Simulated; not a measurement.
**Two states of KRb2CrF6**

```
F Rb K Cr
1.0
     6.23662    0.00000    0.00000
    -3.10872   -5.38025    0.00000
     0.00000    0.00000   21.01833
F Rb K Cr
6 2 1 1
Direct
  0.41064 0.10474 0.46485
  0.54582 0.95913 0.59559
  0.08584 0.51357 0.57467
  0.89051 0.60971 0.47018
  0.04993 0.93328 0.58338
  0.38066 0.61404 0.47865
  0.53084 0.44605 0.58813
  0.85074 0.12383 0.45387
  0.52177 0.46192 0.40441
  0.21369 0.79697 0.53592
```

Single point with r2SCAN, dipole correction along c with an applied field of -0.239 V/Å. Cutoff 500 eV, PAW datasets, 4×4×1 (shifted by 0.5, 0, 0 steps) k mesh, fermi-dirac filling (width 0.0152 eV).

State A: Cr10 up (collinear spin). State B: no moments (no spin polarisation).

Q: Compare the two self-consistent states.

A: State A is lower by 311.0 meV an atom at zero smearing; in free energy at this smearing B lies +309.5 meV an atom from A.

```csv
state,free energy (meV/atom),largest moment in a small sphere (μB),net moment (μB/cell),gap on mesh (eV),pressure (GPa),largest force (eV/Å)
A,0.0,2.23,3.00,1.93,-1.2,2.73
B,309.5,0.00,0.00,metal,-1.3,2.52
```

Origin: a slab in vacuum, so it need not be a known compound. Caveats: the exchange-correlation potential is rough where the density is thin; an odd or shifted mesh can miss the band edges, so this level's true gap may be smaller; atoms or cell far from equilibrium; stress is the mean over slab and vacuum; odd electron count without spin polarisation, so a magnetic state may lie lower.

Cost: of two timed runs behind this (inputs of 10 atoms), the shorter needed 78 s of wall time and the longer 2.2 min, on 4 threads (processor not recorded). The program was a development build.
